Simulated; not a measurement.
Method: DFT PBE, scalar-relativistic, plane waves, PAW. Settings: cutoff 420 eV, Γ-centred meshes spaced at most about 0.3 Å⁻¹, and about 0.25 Å⁻¹ or finer for metals (2π included), Gaussian smearing. No spin polarisation.

All energies are static (0 K, no zero-point motion).

Two relaxed structures of Li3GeN:

A.

Space group Cm (No. 8). a = 9.304 Å, b = 3.203 Å, c = 4.847 Å, α = 90.00°, β = 107.17°, γ = 90.00°
| atom | site | symmetry | x | y | z |
| --- | --- | --- | --- | --- | --- |
| Li | 2a | m | 0.5889 | 0.5000 | 0.1717 |
| Li | 2a | m | 0.7863 | 0.5000 | 0.9251 |
| Li | 2a | m | 0.5590 | 0.0000 | 0.6725 |
| Ge | 2a | m | 0.8278 | 0.0000 | 0.4149 |
| N | 2a | m | 0.6864 | 0.0000 | 0.0540 |

B.

Space group C2/m (No. 12). a = 9.939 Å, b = 3.063 Å, c = 8.790 Å, α = 90.00°, β = 103.23°, γ = 90.00°
```json
{"atom": "Li", "site": "4i", "symmetry": "m", "x": "0.9356", "y": "0.0000", "z": "0.2758"}
{"atom": "Li", "site": "4i", "symmetry": "m", "x": "0.6155", "y": "0.0000", "z": "0.9780"}
{"atom": "Li", "site": "4i", "symmetry": "m", "x": "0.8637", "y": "0.5000", "z": "0.5548"}
{"atom": "Ge", "site": "4i", "symmetry": "m", "x": "0.6899", "y": "0.5000", "z": "0.2236"}
{"atom": "N", "site": "4i", "symmetry": "m", "x": "0.9413", "y": "0.5000", "z": "0.7947"}
```

Task: Which is lower in energy, and by how much?

Result: A is lower, by 35 meV/atom. A has space group Cm (No. 8), 13.8 Å³/atom and no gap on its mesh; B has space group C2/m (No. 12), 13.0 Å³/atom and no gap. Counting Ge or Li atoms around N (for each partner element, those within 1.25 times its shortest distance or 1.15 times the sum of covalent radii, where it is the nearest in units of that sum or under 1.3), A has N 6 and B has N 7. The lower one is the more open, so pressure narrows the difference. Both come from invented guesses. The lowest form computed isn't among them: it has space group R3m (No. 160), 12.7 Å³/atom and lies 5 meV/atom below the best shown.

Cells relaxed within their symmetry can be saddle points. Some candidate types were left out of the draw beforehand, so a known form may be missing.
